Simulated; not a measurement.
The calculation used DFT PBE, scalar-relativistic, plane waves, PAW. All cells share a 420 eV cutoff and Γ-centred k meshes spaced about 0.3 Å⁻¹ or finer (0.25 for metals, 2π included). No spin polarisation in the final relaxations.

Temperature and zero-point effects are left out. All come from trial cells, and lower structures may exist.

Question: Which of these relaxed structures of Zr3W is the lowest in energy?
A.

```cif
data_structure
_symmetry_space_group_name_H-M 'Pm-3n'
_symmetry_Int_Tables_number 223
_cell_length_a 5.4929
_cell_length_b 5.4929
_cell_length_c 5.4929
_cell_angle_alpha 90.000
_cell_angle_beta 90.000
_cell_angle_gamma 90.000
_cell_volume 165.73
loop_
_atom_site_label
_atom_site_type_symbol
_atom_site_symmetry_multiplicity
_atom_site_Wyckoff_symbol
_atom_site_fract_x
_atom_site_fract_y
_atom_site_fract_z
_atom_site_occupancy
Zr1 Zr 6 c 0.25000 0.00000 0.50000 1
W1 W 2 a 0.00000 0.00000 0.00000 1
```

B.

```cif
data_structure
_symmetry_space_group_name_H-M 'Pmm2'
_symmetry_Int_Tables_number 25
_cell_length_a 3.5181
_cell_length_b 4.7845
_cell_length_c 4.9371
_cell_angle_alpha 90.000
_cell_angle_beta 90.000
_cell_angle_gamma 90.000
_cell_volume 83.10
loop_
_atom_site_label
_atom_site_type_symbol
_atom_site_symmetry_multiplicity
_atom_site_Wyckoff_symbol
_atom_site_fract_x
_atom_site_fract_y
_atom_site_fract_z
_atom_site_occupancy
Zr1 Zr 1 c 0.50000 0.00000 0.44217 1
Zr2 Zr 1 b 0.00000 0.50000 0.37347 1
Zr3 Zr 1 d 0.50000 0.50000 0.89833 1
W1 W 1 a 0.00000 0.00000 0.96602 1
```

C.

```cif
data_structure
_symmetry_space_group_name_H-M 'Cmcm'
_symmetry_Int_Tables_number 63
_cell_length_a 7.2971
_cell_length_b 9.7583
_cell_length_c 4.6812
_cell_angle_alpha 90.000
_cell_angle_beta 90.000
_cell_angle_gamma 90.000
_cell_volume 333.34
loop_
_atom_site_label
_atom_site_type_symbol
_atom_site_symmetry_multiplicity
_atom_site_Wyckoff_symbol
_atom_site_fract_x
_atom_site_fract_y
_atom_site_fract_z
_atom_site_occupancy
Zr1 Zr 4 c 0.50000 0.88431 0.75000 1
Zr2 Zr 8 g 0.22322 0.12355 0.75000 1
W1 W 4 c 0.50000 0.36685 0.75000 1
```

D.

```cif
data_structure
_symmetry_space_group_name_H-M 'Fm-3m'
_symmetry_Int_Tables_number 225
_cell_length_a 6.9014
_cell_length_b 6.9014
_cell_length_c 6.9014
_cell_angle_alpha 90.000
_cell_angle_beta 90.000
_cell_angle_gamma 90.000
_cell_volume 328.71
loop_
_atom_site_label
_atom_site_type_symbol
_atom_site_symmetry_multiplicity
_atom_site_Wyckoff_symbol
_atom_site_fract_x
_atom_site_fract_y
_atom_site_fract_z
_atom_site_occupancy
Zr1 Zr 8 c 0.25000 0.75000 0.75000 1
Zr2 Zr 4 b 0.50000 0.00000 0.00000 1
W1 W 4 a 0.00000 0.00000 0.00000 1
```

Answer: C. It has space group Cmcm (No. 63); the next, D, with the BiF3 (D0_3) type, space group Fm-3m (No. 225), lies 26 meV/atom higher. Counting all near atoms (those within 1.25 times the shortest distance at each site; a plus sign parts nearer from farther groups; a slash parts the counts of unlike sites), the lowest has Zr 13/14, W 12 and the next has Zr 8+6, W 8+6. Even the lowest lies +0.15 eV/atom against the elements.

For metals, differences of a few meV/atom aren't resolved. Spin–orbit coupling, which can matter for W, is left out. With atoms moved at random, Cmcm came back. Without a clear test, and held by symmetry: Fm-3m, Pmm2 and Pm-3n. Some candidate types were left out of the draw beforehand, so a known form may be missing.

Timing: 8 of the runs behind this (PBE cell relaxation; inputs of 4 to 8 atoms) took 31 s to 11 min of wall time each (median 2.5 min), on one thread of Intel Xeon at 2.5 GHz (Skylake/Cascade Lake). Launch command: `dft run input.yaml --threads 1 --pin off --max-ram 2560MiB --backend cpu --events-out ev --progress --plain --runs-dir out`. The hosts were shared with other jobs. The program was a development build.
